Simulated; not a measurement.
BaC2: from a trial structure to a relaxed crystal

Computed with DFT PBE, scalar-relativistic, plane waves, PAW. Cutoff 420 eV, Γ-centred k mesh, Gaussian smearing, no spin polarisation in the final step.

BaC2 was placed on the sites of a reported ThCu2 cell (P6/mmm, No. 191), with Ba in place of Th, C in place of Cu, at a guessed volume.

```
CELL_PARAMETERS angstrom
4.69212 0.00000 0.00000
-2.34606 4.06350 0.00000
0.00000 0.00000 3.70431
ATOMIC_POSITIONS crystal
Ba 0.00000 0.00000 0.00000
C 0.33333 0.66667 0.50000
C 0.66667 0.33333 0.50000
```

Steps on the 6×6×6 mesh (3 atoms). 11 of 19 steps are shown, and the free energy counts from the last. Trial steps that were taken back and renewals of the plane-wave basis can be among the rows.

```
step  ΔF (meV/atom) V (Å³/atom) P (GPa)
   1         1239.0        23.54   -10.92
   3          821.6        19.26    -7.82
   4          626.0        17.72    -5.18
   6          310.2        15.27    -2.46
   8           44.1        12.79    -0.29
   9           51.5        11.59    10.51
  11           24.6        12.16     2.45
  12           22.6        12.43     0.22
  14           22.2        12.46     0.32
  16            0.4        12.55     0.10
  19            0.0        12.54     0.00
```

Steps on the 18×18×10 mesh (3 atoms). 5 of 7 steps are shown, and the free energy counts from the last.

| step | ΔF (meV/atom) | V (Å³/atom) | P (GPa) |
| --- | --- | --- | --- |
| 1 | 3.8 | 12.54 | -2.05 |
| 2 | 0.9 | 12.51 | -1.81 |
| 3 | -0.2 | 12.30 | 0.93 |
| 5 | 0.0 | 12.37 | -0.05 |
| 7 | 0.0 | 12.36 | 0.00 |

A final relaxation ran on a 18×18×10 mesh. The relaxed crystal, P6/mmm (No. 191):

Space group P6/mmm (No. 191). a = 2.995 Å, b = 2.995 Å, c = 4.773 Å, α = 90.00°, β = 90.00°, γ = 120.00°
| atom | site | symmetry | x | y | z |
| --- | --- | --- | --- | --- | --- |
| Ba | 1a | 6/mmm | 0.0000 | 0.0000 | 0.0000 |
| C | 2d | -6m2 | 0.3333 | 0.6667 | 0.5000 |

- Volume per atom: 12.36 Å³
- Density: 7.22 g/cm³
- Energy over the elements: 1.33 eV/atom
- Gap on the 18×18×10 mesh: 0 eV (a metal)

Energies over the elements count from the elements' standard structures at the same level, with no empirical corrections.

The final run used a 18×18×10 mesh on its 3-atom cell and 0.10 eV smearing. For metals, differences of a few meV/atom aren't resolved.

A structure relaxed within its symmetry needn't be a true minimum.

Cost: 3 runs of about 1.2 core-minutes in all, on Intel Xeon 6975P-C (Granite Rapids) (shared hosts).